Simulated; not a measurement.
# RhO2: reading a single point

```xyz
6
Lattice="4.6682 0.0000 0.0000 0.0000 4.6682 0.0000 0.0000 0.0000 3.0686" Properties=species:S:1:pos:R:3 pbc="T T T"
Rh    0.0000    0.0000    0.0000
Rh    2.3341    2.3341    1.5343
O     1.4191    1.4191    0.0000
O     3.2490    3.2490    0.0000
O     3.7532    0.9150    1.5343
O     0.9150    3.7532    1.5343
```

Method: PBEsol, with U_eff = 3.43 eV on Rh d (all-electron-ortho-atomic projectors), spin-orbit coupling; PAW, plane waves to 420 eV, 4×4×6 Γ-centred mesh, fermi-dirac occupations (width 0.1 eV), atoms fixed.

The state carries no moments; the state need not be the lowest.

(1) Which element gives electrons and which takes them?

(2) Metal or insulator?

(3) What does the stress say?

(4) Which atom feels the largest force, and which way?

Origin: a known structure type with other elements, at an estimated volume, so it need not be a known compound. Caveats: started without moments under time reversal, so no moment could form; the k mesh is coarse if the cell is a metal; atoms or cell far from equilibrium.

Results:

(1) Bader charges in e: Rh +1.54, O -0.77. In the mean Rh gives up most and O takes most.

(2) It is a metal, with about 4.2 states/eV a cell as the mean within 0.25 eV of the Fermi level, mostly O p (62 %) and Rh d (37 %).

(3) The pressure is -15.6 GPa (compression positive), so with the atoms held at these fractions the cell would first shrink. The principal stresses -17.7, -17.7, -11.4 GPa differ, so its shape would change too.

(4) The largest is on O3 (and as large on other atoms): 0.15 eV/Å, components (0.11, 0.11, 0.00). It makes 180° with the line to a nearest neighbour, Rh1 at 2.01 Å, pointing away from it.

Run time: the run behind this (6 atoms in its input) needed 36 s of wall time on 2 threads (processor not recorded). The program was a development build.
